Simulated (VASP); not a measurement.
Crystal: CuAgS2.

```
CELL_PARAMETERS angstrom
4.02427 0.00000 0.00000
-2.01213 3.48512 0.00000
0.00000 0.00000 6.61904
ATOMIC_POSITIONS crystal
Cu 0.33333 0.66667 0.49721
Ag 0.66667 0.33333 0.99928
S 0.33333 0.66667 0.11774
S 0.66667 0.33333 0.63376
```

The cell was built by a generator and needn't be a form met in nature.

| Quantity | Value |
| --- | --- |
| Program | VASP 6.6.1 |
| Task | relaxation of cell and atoms |
| Functional | PBEsol |
| Potentials or basis | VASP PAW PBE potentials, release 64 (Cu, Ag, S) |
| Cutoff | 600 eV |
| k mesh | 8 × 8 × 4 |
| Occupations | gaussian, width 0.05 eV |
| Spin | no spin polarisation |

At the start: pressure -8.6 GPa; volume 23.21 Å³/atom.

Where does the relaxation end?

Over 19 steps the energy falls by 221.6 meV/atom and the volume is 18.95 Å³/atom (-18.4 %); space group P3m1 (No. 156, to 0.05 Å).

The path:
| step | energy change (eV) | largest force (eV/Å) | pressure (GPa) | volume (Å³) |
| --- | --- | --- | --- | --- |
| 1 | 0.0000 | 1.2626 | -8.62 | 92.83 |
| 2 | -0.6025 | 1.5750 | 1.35 | 77.04 |
| 3 | -0.6030 | 1.5957 | 1.91 | 76.52 |
| 4 | -0.7823 | 0.8337 | 1.70 | 75.85 |
| 5 | -0.8210 | 0.5483 | 1.97 | 75.41 |
| 6 | -0.8458 | 0.2676 | -1.49 | 78.27 |
| 7 | -0.8470 | 0.3155 | -0.93 | 77.74 |
| 8 | -0.8611 | 0.1877 | -0.56 | 77.19 |
| 9 | -0.8705 | 0.2420 | 0.11 | 76.21 |
| 10 | -0.8763 | 0.1798 | 0.08 | 76.18 |
| 11 | -0.8807 | 0.2074 | -0.05 | 76.13 |
| 12 | -0.8847 | 0.1292 | -0.10 | 76.02 |
| 13 | -0.8857 | 0.1123 | -0.14 | 75.92 |
| 14 | -0.8865 | 0.0256 | 0.16 | 75.64 |
| 15 | -0.8865 | 0.0317 | 0.13 | 75.68 |
| 16 | -0.8866 | 0.0138 | -0.08 | 75.87 |
| 17 | -0.8866 | 0.0110 | -0.03 | 75.81 |
| 18 | -0.8866 | 0.0105 | -0.02 | 75.80 |
| 19 | -0.8866 | 0.0052 | 0.01 | 75.79 |

Final structure:
```
Cu Ag S
1.0
     3.64519    0.00000    0.00000
    -1.82259    3.15683    0.00000
     0.00000    0.00000    6.58596
Cu Ag S
1 1 2
Direct
  0.33333 0.66667 0.49311
  0.66667 0.33333 0.97897
  0.33333 0.66667 0.16232
  0.66667 0.33333 0.61360
```

Caveat: the volume moved by over 15 % at a fixed basis, so the end points are rough; the PAW data sets were made with another functional, which shifts forces and pressure a little; the run has no spin polarisation.

Run time: the PBEsol cell relaxation behind this (4 atoms in its input) took 11 min on one MPI rank of AMD EPYC 9R45 (Zen 5). Launch command: `mpirun -np 1 vasp_std > vasp.out`. The host was shared, so the time is rough.
